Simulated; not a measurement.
Input and output of a single-point calculation on MoOTe as a Janus 2H monolayer (a PAW code, PBE). The cell was relaxed with r2SCAN and then strained, so it isn't that functional's minimum.

Input (YAML):
```yaml
crystal:
  lattice:
    - [3.1822474645, 0.0, 0.0]
    - [-1.5911237322, 2.7559071453, 0.0]
    - [0.0, 0.0, 30.4332039184]
  atoms:
    - { symbol: Mo, position: [0.3333333333, 0.6666666667, 0.3057655389] }
    - { symbol: O, position: [0.6666666667, 0.3333333333, 0.3398493393] }
    - { symbol: Te, position: [0.6666666667, 0.3333333333, 0.2415739985] }
  periodic: [true, true, false]
kpoints:
  mp_grid: { grid: [12, 12, 1] }
  band_path:
    path:
      - [0.0, 0.0, 0.0]
      - [0.5, 0.0, 0.0]
      - [0.3333333333, 0.3333333333, 0.0]
      - [0.4333333333, 0.1333333333, 0.0]
    npoints: 1
hamiltonian:
  xc: pbe
scf:
  occupations: { method: fermi_dirac, width: 0.02 }
  n_extra_bands: 4
output:
  forces: true
  stress: true
  eigenvalues: true
```

Command: `dft run input.yaml --threads 4 --pin off --max-ram 5529MiB --backend cpu --events-out ev --progress --plain --runs-dir out`.

Task: It took 8.6 s on 4 threads of Intel(R) Xeon(R) Processor @ 2.50GHz (Skylake/Cascade Lake), with other jobs on the host, load about 0.9 per core. What peak of host memory did it reach?

Result: About 0.62 GiB.

Task: What does the program print?

Result: Abridged output:
```
Pseudopotential: Mo, paw, valence charge 14, recommended cutoff 420 eV (normal)
Pseudopotential: O, paw, valence charge 6, recommended cutoff 420 eV (normal)
Pseudopotential: Te, paw, valence charge 16, recommended cutoff 420 eV (normal)
Functional definition: PBE
Crystal: 3 atoms, lattice volume = 266.899 Å³
Basis set: ecut = 420 eV, 5261 PW (Γ)
Bands: 22, of which v1, the nominal top of the filled ones, is band 18 counted from 1 (17 counted from 0)
Symmetry: 6 space group operations
Space group: P3m1 (ITA 156)
k-points: 19 of 144 (time reversal used)
SCF iter   1: HF=-12503.128183 eV  Δρ=5.06e-3  dr2=6.45e-2
preconditioner: auto → Resta (q_TF=auto, 1.954 Å⁻¹)  ε∞=2.3  [insulator: Δε(μ)=0.324 eV  σ=0.020 eV  ℏωp=9.6 eV]
SCF iter   2: HF=-12503.123055 eV  Δρ=3.33e-3  dr2=4.33e-2
SCF iter   3: HF=-12503.123758 eV  Δρ=2.40e-3  dr2=5.41e-2
SCF iter   4: HF=-12503.120040 eV  Δρ=1.09e-3  dr2=7.47e-3
SCF iter   5: HF=-12503.119702 eV  Δρ=4.96e-4  dr2=3.32e-4
SCF iter   6: HF=-12503.119879 eV  Δρ=1.53e-4  dr2=6.21e-5
SCF iter   7: HF=-12503.119888 eV  Δρ=5.26e-5  dr2=2.09e-5
SCF iter   8: HF=-12503.119886 eV  Δρ=1.95e-5  dr2=1.79e-6
SCF iter   9: HF=-12503.119886 eV  Δρ=4.10e-6  dr2=6.69e-8
SCF 1 converged in 9 iterations: F = -12503.119886 eV  dr2 = 6.69e-8
Free energy (F): -12503.119886 eV
Internal energy: -12503.119862 eV  (E = F + TS)
E sigma→0 (E₀):  -12503.119874 eV
Entropy (-TS):   -0.000024 eV (-0.008 meV/atom)
Fermi energy:    -4.525559 eV
--- Forces (eV/Å), atoms counted from 1 ---
  atom   1  Mo      0.00000      0.00000      0.12450
  atom   2  O       0.00000      0.00000      0.18770
  atom   3  Te      0.00000      0.00000    -0.31234
--- 2D stress c σ (N/m, compression-positive) ---
        1.162568       0.000000       0.000000
        0.000000       1.162568       0.000000
        0.000000       0.000000       0.000000
  P = ½ c Tr σ = 1.1626 N/m
--- Band table (eV; the first three rows and the last of 19) ---
  k-point 0: bands = […, -9.9830, -9.9830, -8.9487, -6.0769, -6.0769, -4.6285, -2.8468 (-2.8467°), -2.8468 (-2.8467°), -2.1350, -0.9532]
  k-point 1: bands = […, -10.0782, -9.9336, -8.8238, -6.3024, -6.1549, -4.7248, -2.9000 (-2.9000°), -2.7764 (-2.7764°), -2.0357, -1.6522]
  k-point 2: bands = […, -10.2278, -9.8146, -8.5527, -7.0143, -6.3074, -5.0787, -3.2257, -2.7184 (-2.7184°), -2.5709, -1.5792]
  k-point 18: bands = […, -10.6908, -9.9541, -9.4279, -8.9747, -7.4369, -6.0729, -4.4043, -3.4216, -2.1926, -1.6884]
```
The trailing digits, and the zero of the energies, depend on the potentials and thresholds.

The rows of the band table are 0: (0, 0, 0) = Γ, 1: (0, 0.083, 0), 2: (0, 1/6, 0), 18: (1/3, 1/3, 0) = K.

The file bands.tsv (bands near the Fermi energy, numbered from 0, rounded):
```tsv
# k_distance	band_13	band_14	band_15	band_16	band_17	band_18	band_19	band_20	band_21
# fermi_ev = -4.525559
# [0, 0, 0] at k_distance = 0.000000
# [0.5, 0, 0] at k_distance = 1.139949
# [0.3333333333, 0.3333333333, 0] at k_distance = 1.798098
# [0.4333333333, 0.1333333333, 0] at k_distance = 2.192988
# levels_relative_to = fermi_ev
0.000	-5.457	-4.423	-1.551	-1.551	-0.103	1.679	1.679	2.391	3.572
1.140	-5.114	-4.783	-3.204	-1.715	-1.226	0.281	1.223	2.079	3.073
1.798	-5.428	-4.902	-4.449	-2.911	-1.547	0.121	1.104	2.333	2.837
2.193	-5.247	-4.679	-3.198	-2.956	-1.055	0.216	1.233	2.219	2.407
```
In order the rows are Γ, M, K, (0.433, 0.133, 0).

With PBE the valence top lies at Γ and the conduction bottom at K, 0.22 eV higher; the smallest vertical gap, at k = (0.433, 0.133, 0), is 1.27 eV. With the atoms held, the mean in-plane stress is +1.16 N/m (compression positive). The largest force is 0.31 eV/Å.

Spin-unpolarised throughout. Whether this structure exists isn't addressed.

No spin-orbit coupling is included; it can move band edges with weight on the heavy atoms by tenths of an eV.
